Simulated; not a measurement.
**Single run: ScPt3**

The input file (plane waves):

```yaml
crystal:
  lattice:
    - [4.038679, 0.0, 0.0]
    - [0.0, 4.038679, 0.0]
    - [0.0, 0.0, 4.038679]
  atoms:
    - { symbol: Pt, position: [0.0, 0.5, 0.5] }
    - { symbol: Pt, position: [0.5, 0.0, 0.5] }
    - { symbol: Pt, position: [0.5, 0.5, 0.0] }
    - { symbol: Sc, position: [0.0, 0.0, 0.0] }
  symmetry: { tolerance: 0.0003 }
kpoints:
  mp_grid: { grid: [5, 5, 5], shift: [0.5, 0.5, 0.5] }
magnetization:
  spin_polarized: false
scf:
  occupations: { method: gaussian, width: 0.0161 }
  initial_density: { chi_scale: 0.0 }
hamiltonian:
  pseudopotentials: { kind: paw }
  xc: r2scan
basis:
  ecutwfc: "800 eV"
output:
  forces: true
  stress: true
  eigenvalues: true
```

Run with:

```bash
dft run input.yaml --threads 1 --pin off --max-ram 2560MiB --backend cpu --events-out ev --progress --plain --runs-dir out
```

Origin of the cell: a known structure type with other elements, at an estimated volume, so it need not be a known compound.

Output (shortened):

```
SCF iter   1: F=—  HF=-39756.416931 eV  Δρ=8.65e-2  dr2=5.64e0  dr2_τ=2.36e-1
SCF iter   2: F=—  HF=-39755.290918 eV  Δρ=2.91e-2  dr2=4.47e-1  dr2_τ=1.95e-1  defer=14
SCF iter   3: F=—  HF=-39755.356092 eV  Δρ=1.70e-2  dr2=1.47e-1  dr2_τ=9.21e-3  defer=5
SCF iter   4: F=—  HF=-39755.371423 eV  Δρ=5.97e-3  dr2=2.70e-2  dr2_τ=2.51e-3  defer=5
SCF iter   5: F=—  HF=-39755.371460 eV  Δρ=4.12e-3  dr2=1.58e-2  dr2_τ=1.14e-3  defer=13
SCF iter   6: F=—  HF=-39755.370739 eV  Δρ=1.89e-3  dr2=3.14e-3  dr2_τ=2.82e-5  defer=14
SCF iter   7: F=—  HF=-39755.370593 eV  Δρ=1.86e-4  dr2=2.08e-5  dr2_τ=9.22e-6  defer=14
SCF iter   8: F=—  HF=-39755.370606 eV  Δρ=1.50e-4  dr2=1.57e-5  dr2_τ=9.41e-7  defer=14
SCF iter   9: F=—  HF=-39755.370607 eV  Δρ=7.08e-5  dr2=5.20e-6  dr2_τ=3.44e-7  defer=14
SCF iter  10: F=-39755.370607 eV  HF=-39755.370607 eV  Δρ=9.20e-6  dr2=9.29e-8  dr2_τ=1.81e-8
SCF 1 converged in 10 iterations: F = -39755.370607 eV  dr2 = 9.29e-8
SCF converged after 10 iterations
Free energy (F): -39755.370607 eV
Harris-Foulkes:  -39755.370607 eV  (|F-HF|=3.42e-8)
Internal energy: -39755.369194 eV  (E = F + TS)
E sigma→0 (E₀):  -39755.369901 eV
Entropy (-TS):   -0.001413 eV (-0.353 meV/atom)
Fermi energy:    19.104683 eV
--- Per-component energies (eV) ---
  E_band       = -716.863464
  E_kinetic    = 2173.526596
  E_local      = -5672.637529  (includes V_loc(G=0)·N_el)
  E_nonlocal   = 682.306842
  E_hartree    = 2098.395358
  E_xc         = -852.900450
  E_vxc        = -1158.559353  (∫ρ·V_xc dr)
  E_paw        = -29402.132967  (= ΣΔE_a)
  E_vpaw       = -1013.232780  (= ΣTr[D̂ρ^β])
  E_aug_tail   = 0.000080  (compensation charges beyond the density's cutoff)
  E_vtau       = 74.926115  (kinetic-family band-sum trace: ∫τ·v_τ [+ j·A + Jᵃ·Aᵃ] dr)
  E_ewald      = -8780.994149
  E_core_change = -0.932975  (= ΣΔE_core)
  E_smearing   = -0.001413  (= −TS)
  Σ components = -39755.370607   (vs F -39755.370607, Δ=0.00e0)
--- Forces (eV/Å), atoms counted from 1 ---
  atom   1  Pt     0.000000     0.000000     0.000000
  atom   2  Pt    -0.000000    -0.000000    -0.000000
  atom   3  Pt     0.000000    -0.000000    -0.000000
  atom   4  Sc    -0.000000     0.000000     0.000000
  max |Σ_I F_I| component: 0.0 eV/Å
--- Stress (GPa, compression-positive) ---
       -9.218862      -0.000000       0.000000
       -0.000000      -9.218862       0.000000
        0.000000       0.000000      -9.218862
  P = ⅓ Tr σ = -9.2189 GPa (-92.189 kbar)
```

Caveats: no moments, though an odd count or open d shells may carry them; no spin-orbit coupling, though heavy elements are present; the k mesh is coarse if the cell is a metal.

The run took 7.8 s on 1 thread of Arm Neoverse V2 (shared host), peak memory 0.65 GiB, from the program's own first density.
